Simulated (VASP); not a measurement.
Write the native input for VASP 6.6.1 that does the following.

```
Task                   : single point
Functional             : PBE
Dispersion             : D3(BJ)
Potentials or basis    : VASP PAW PBE potentials, release 64 (N)
Cutoff                 : 520 eV
k mesh                 : 1 × 1 × 1
Occupations            : fermi-dirac, width 0.05 eV
Spin                   : no spin polarisation
Dipole correction      : no
Further INCAR settings : ALGO = Fast; EDIFF = 1e-06; NBANDS = 42
```

The structure of N lies in POSCAR:

```
N
1.0
    7.0338500000      0.0000000000      0.0000000000
    0.0000000000      7.0338500000      0.0000000000
    0.0000000000      0.0000000000      7.0338500000
N
12
Direct
    0.9387035550      0.8284652075      0.1079209821
    0.8381327438      0.9057201959      0.1982271445
    0.0587587168      0.9034881324      0.5131329215
   -0.0508825181      0.9276001052      0.6196179901
    0.0501432359      0.3497373416      0.9053789887
   -0.0747385856      0.3345251889      0.9938227287
    0.2946323848      0.4079700306      0.4416784549
    0.2242015397      0.3119202144      0.3392310044
    0.5174122280      0.7025171137      0.0374332691
    0.4004350391      0.7026877173      0.1378476937
    0.5189618772      0.2423566041      0.8566005815
    0.4737234942      0.0888560319      0.8712724895
```

The cell was built by a generator and needn't be a form met in nature.

One way to write it, as run:

INCAR

```
SYSTEM = N
  PREC = Accurate
  ENCUT = 520
  EDIFF = 1E-6
  ISMEAR = -1
  SIGMA = 0.05
  LREAL = .FALSE.
  LASPH = .TRUE.
  NELM = 60
  ALGO = Fast
  ISIF = 2
  LWAVE = .FALSE.
  LCHARG = .TRUE.
  GGA = PE
  IVDW = 12
  LELF = .TRUE.
  LVHAR = .TRUE.
  NBANDS = 42
```

KPOINTS

```
regular mesh
0
G
  1 1 1
  0 0 0
```

Potentials or basis: VASP PAW PBE potentials, release 64 (N).

Command:

```console
$ cat potpaw_PBE.64/N/POTCAR > POTCAR
$ mpirun -np 1 vasp_gam > vasp.out
```

Results of the run:

```yaml
Pressure: 2.8 GPa
Largest_force: 5.326 eV/Å
Band_gap_on_the_k_mesh: 7.31 eV, direct
Dispersion_energy_per_atom: -0.042 eV
```

Caveat: the standard files for N, O and F lose accuracy on very short bonds.

Run time: 34 s on 1 thread of AMD EPYC 7R43 64-Core Processor (Zen 3), on a shared host, peak memory 0.33 GiB.
